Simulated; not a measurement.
# GaBi: all-electron results

```
CELL_PARAMETERS angstrom
0.00000 2.99902 2.99902
2.99902 0.00000 2.99902
2.99902 2.99902 0.00000
ATOMIC_POSITIONS crystal
Ga 0.00000 0.00000 0.00000
Bi 0.50000 0.50000 0.50000
```

Atom numbers follow the list: Ga1, Bi2.

The structure comes from a relaxation in the same program, started in the rocksalt type, and has space group Fm-3m. Whether it is a known phase or the ground state wasn't checked.

No spin–orbit coupling, which matters for the heavy atoms here.

All numbers are computed: DFT, PBE, all-electron LAPW, scalar-relativistic; DFT, PBE, PAW with the program's default frozen-core files, scalar-relativistic.

For LAPW: a Γ-centred 11×11×11 k mesh, Fermi–Dirac smearing of 0.03 eV, basis error target 0.25 meV/atom, no spin polarisation. PAW takes a cutoff of 420 eV at this cell. The runs share mesh, smearing and spin set-up. Values come from LAPW unless marked.

```
Pressure at this cell : 0.04 GPa
Volume per atom       : 26.97 Å³
```

(1) Predict this quantity. Band gap.

(2) Bader charges (from the PAW run): what does the calculation give?

(3) Give the computed value. Density of states at the Fermi level (0.2 eV bin).

(4) Give the computed value. Löwdin charges (with 0.04 e of the cell spilling out of the atomic basis, so their sizes and signs hang on that basis).

Answers

(1) none: bands cross the Fermi level, a metal.

(2) Ga1 +0.06, Bi2 -0.06 e.

(3) 1.22 states/eV per cell.

(4) Ga1 -0.33, Bi2 0.37 e.

Of two timed runs behind this (inputs of 2 atoms), the shorter took 17 s of wall time and the longer 33 s, on one thread (processor not recorded). Launch command: `dft run input.yaml --threads 1 --pin off --max-ram 2048MiB --backend cpu --events-out ev --progress --plain --runs-dir out`. The program was a development build.
